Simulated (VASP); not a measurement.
# ZnO, equation of state: which settings are enough?

ZnO, P4_2/mnm (no. 136), 8 atoms in the cell. RPBE; PAW potentials Zn, O (PBE set). VASP 6.6.1.

Wanted: equilibrium volume within 1 %; bulk modulus within 5 %.

What the run is for: equation of state.

Caution: some rows' minima lie outside the volumes run, so their values are extrapolated.

The series start from Plane-wave cutoff (eV): 520; k-point mesh: 4 × 4 × 7; Volumes: 5 from 0.92 to 1.08; Precision mode (PREC): Accurate; Electronic threshold (eV): 1e-6; Aspherical gradient terms in the spheres (LASPH): yes; Start of each volume: each volume from scratch. Each series keeps the choices made before it, and each single choice may use up half of a tolerance. Times cover all steps of a run.

## Plane-wave cutoff (eV)

| Plane-wave cutoff (eV) | Equilibrium volume (Å³/atom) | Bulk modulus (GPa) |
|---|---|---|
| 320 | 13.28 | 139.8 |
| 400 | 13.43 | 115.6 |
| 460 | 13.43 | 111.6 |
| 520 | 13.44 | 110.5 |
| 600 | 13.44 | 110.3 |
| 700 | 13.44 | 110.3 |
| 840 (reference) | 13.44 | 110.5 |

Chosen: 460, the loosest value from which every tighter one stays within half of the tolerance.

## k-point mesh

| k-point mesh | Equilibrium volume (Å³/atom) | Bulk modulus (GPa) | Time (s) |
|---|---|---|---|
| 2 × 2 × 2 | 13.48 | 113.3 | 15 |
| 2 × 2 × 3 | 13.44 | 111.7 | 14 |
| 2 × 2 × 4 | 13.43 | 113.3 | 18 |
| 3 × 3 × 5 | 13.43 | 112.1 | 21 |
| 3 × 3 × 6 | 13.43 | 111.7 | 22 |
| 4 × 4 × 7 | 13.43 | 111.6 | 44 |
| 5 × 5 × 9 | 13.44 | 110.1 | 44 |
| 6 × 6 × 11 (reference) | 13.44 | 110.7 | 74 |

Chosen: 2 × 2 × 2.

## Volumes

| Volumes | Equilibrium volume (Å³/atom) | Bulk modulus (GPa) | Time (s) |
|---|---|---|---|
| 5 from 0.88 to 1.12 | 13.49 | 110.6 | 15 |
| 5 from 0.92 to 1.08 | 13.48 | 113.3 | 15 |
| 7 from 0.91 to 1.09 (reference) | 13.48 | 112.2 | 21 |

Chosen: 5 from 0.88 to 1.12.

## Precision mode (PREC)

| Precision mode (PREC) | Equilibrium volume (Å³/atom) | Bulk modulus (GPa) | Time (s) |
|---|---|---|---|
| SingleN | 13.66 | 84.53 | 12 |
| Normal | 13.49 | 110.7 | 14 |
| Accurate (reference) | 13.49 | 110.6 | 15 |

Chosen: Normal.

## Electronic threshold (eV)

| Electronic threshold (eV) | Equilibrium volume (Å³/atom) | Bulk modulus (GPa) | Time (s) |
|---|---|---|---|
| 0.001 | 13.49 | 110.7 | 12 |
| 0.0001 | 13.49 | 110.7 | 13 |
| 1e-5 | 13.49 | 110.7 | 14 |
| 1e-6 | 13.49 | 110.7 | 14 |
| 1e-7 (reference) | 13.49 | 110.7 | 16 |

Chosen: 0.001.

## Aspherical gradient terms in the spheres (LASPH)

| Aspherical gradient terms in the spheres (LASPH) | Equilibrium volume (Å³/atom) | Bulk modulus (GPa) | Time (s) |
|---|---|---|---|
| yes | 13.49 | 110.7 | 12 |
| no | 13.5 | 110.7 | 9.1 |

Chosen: yes; no other choice that stays within half of the tolerance saves 30 % of the time.

## Start of each volume

| Start of each volume | Equilibrium volume (Å³/atom) | Bulk modulus (GPa) | Time (s) |
|---|---|---|---|
| each volume from scratch | 13.49 | 110.7 | 12 |
| orbitals of the volume before (WAVECAR) | 13.51 | 108.8 | 9.5 |

Chosen: each volume from scratch.

## All choices together

| Input | Equilibrium volume (Å³/atom) | Bulk modulus (GPa) | Time (s) |
|---|---|---|---|
| the program's defaults (naive) | 13.44 | 114.8 | 11 |
| chosen settings | 13.49 | 110.7 | 12 |
| reference settings throughout | 13.44 | 110.4 | 413 |

The tolerance is met.

## The input

INCAR:
```
GGA = RP
ISMEAR = 0
SIGMA = 0.03
LWAVE = F
LCHARG = F
ISIF = 2
NSW = 0
PREC = Normal
LASPH = T
LREAL = F
ALGO = Normal
EDIFF = 0.001
NELM = 120
GGA_COMPAT = F
ENCUT = 460
EFERMI = MIDGAP
```

KPOINTS:
```
Automatic mesh
0
Gamma
  2 2 2
  0 0 0
```

POSCAR.step1:
```
ZnO
1.0
    5.2873989592      0.0000000000      0.0000000000
    0.0000000000      5.2873989592      0.0000000000
    0.0000000000      0.0000000000      3.1228354617
Zn O
4 4
Direct
    0.3180271600      0.6819728400      0.0000000000
    0.6819728400      0.3180271600      0.0000000000
    0.8180271600      0.8180271600      0.5000000000
    0.1819728400      0.1819728400      0.5000000000
    0.3172472300      0.3172472300      0.0000000000
    0.6827527700      0.6827527700      0.0000000000
    0.1827527700      0.8172472300      0.5000000000
    0.8172472300      0.1827527700      0.5000000000
```

POSCAR.step2:
```
ZnO
1.0
    5.4049349944      0.0000000000      0.0000000000
    0.0000000000      5.4049349944      0.0000000000
    0.0000000000      0.0000000000      3.1922544145
Zn O
4 4
Direct
    0.3180271600      0.6819728400      0.0000000000
    0.6819728400      0.3180271600      0.0000000000
    0.8180271600      0.8180271600      0.5000000000
    0.1819728400      0.1819728400      0.5000000000
    0.3172472300      0.3172472300      0.0000000000
    0.6827527700      0.6827527700      0.0000000000
    0.1827527700      0.8172472300      0.5000000000
    0.8172472300      0.1827527700      0.5000000000
```

POSCAR.step3:
```
ZnO
1.0
    5.5175700700      0.0000000000      0.0000000000
    0.0000000000      5.5175700700      0.0000000000
    0.0000000000      0.0000000000      3.2587787700
Zn O
4 4
Direct
    0.3180271600      0.6819728400      0.0000000000
    0.6819728400      0.3180271600      0.0000000000
    0.8180271600      0.8180271600      0.5000000000
    0.1819728400      0.1819728400      0.5000000000
    0.3172472300      0.3172472300      0.0000000000
    0.6827527700      0.6827527700      0.0000000000
    0.1827527700      0.8172472300      0.5000000000
    0.8172472300      0.1827527700      0.5000000000
```

POSCAR.step4:
```
ZnO
1.0
    5.6257851920      0.0000000000      0.0000000000
    0.0000000000      5.6257851920      0.0000000000
    0.0000000000      0.0000000000      3.3226926193
Zn O
4 4
Direct
    0.3180271600      0.6819728400      0.0000000000
    0.6819728400      0.3180271600      0.0000000000
    0.8180271600      0.8180271600      0.5000000000
    0.1819728400      0.1819728400      0.5000000000
    0.3172472300      0.3172472300      0.0000000000
    0.6827527700      0.6827527700      0.0000000000
    0.1827527700      0.8172472300      0.5000000000
    0.8172472300      0.1827527700      0.5000000000
```

POSCAR.step5:
```
ZnO
1.0
    5.7299900090      0.0000000000      0.0000000000
    0.0000000000      5.7299900090      0.0000000000
    0.0000000000      0.0000000000      3.3842379085
Zn O
4 4
Direct
    0.3180271600      0.6819728400      0.0000000000
    0.6819728400      0.3180271600      0.0000000000
    0.8180271600      0.8180271600      0.5000000000
    0.1819728400      0.1819728400      0.5000000000
    0.3172472300      0.3172472300      0.0000000000
    0.6827527700      0.6827527700      0.0000000000
    0.1827527700      0.8172472300      0.5000000000
    0.8172472300      0.1827527700      0.5000000000
```

Commands (each step's output is kept before the next begins):
```
cat potpaw_PBE.64/Zn/POTCAR potpaw_PBE.64/O/POTCAR > POTCAR
cp POSCAR.step1 POSCAR
mpirun -np 8 vasp_std > vasp.out
cp POSCAR.step2 POSCAR
mpirun -np 8 vasp_std > vasp.out
cp POSCAR.step3 POSCAR
mpirun -np 8 vasp_std > vasp.out
cp POSCAR.step4 POSCAR
mpirun -np 8 vasp_std > vasp.out
cp POSCAR.step5 POSCAR
mpirun -np 8 vasp_std > vasp.out
```

The naive input happens to agree within the tolerance here, in 11 s.

Limits: Every volume keeps the cell's shape and the atoms' fractional positions, so the modulus is that of a clamped cell, stiffer than the relaxed one, above all in layered crystals.

The chosen input took VASP 6.6.1 12 s on 8 cores (Intel Xeon 6975P-C (Granite Rapids)), a shared host.

## An input that fails: cutoff far too low, on coarse grids (PREC = Low)

The electronic steps end as usual, but the curve of energy over volume can't be fitted.

Changes against the starting input:
```
(all steps)
- PREC = Accurate
- NELM = 120
- ENCUT = 520
+ PREC = Low
+ NELM = 89
+ ENCUT = 240
```
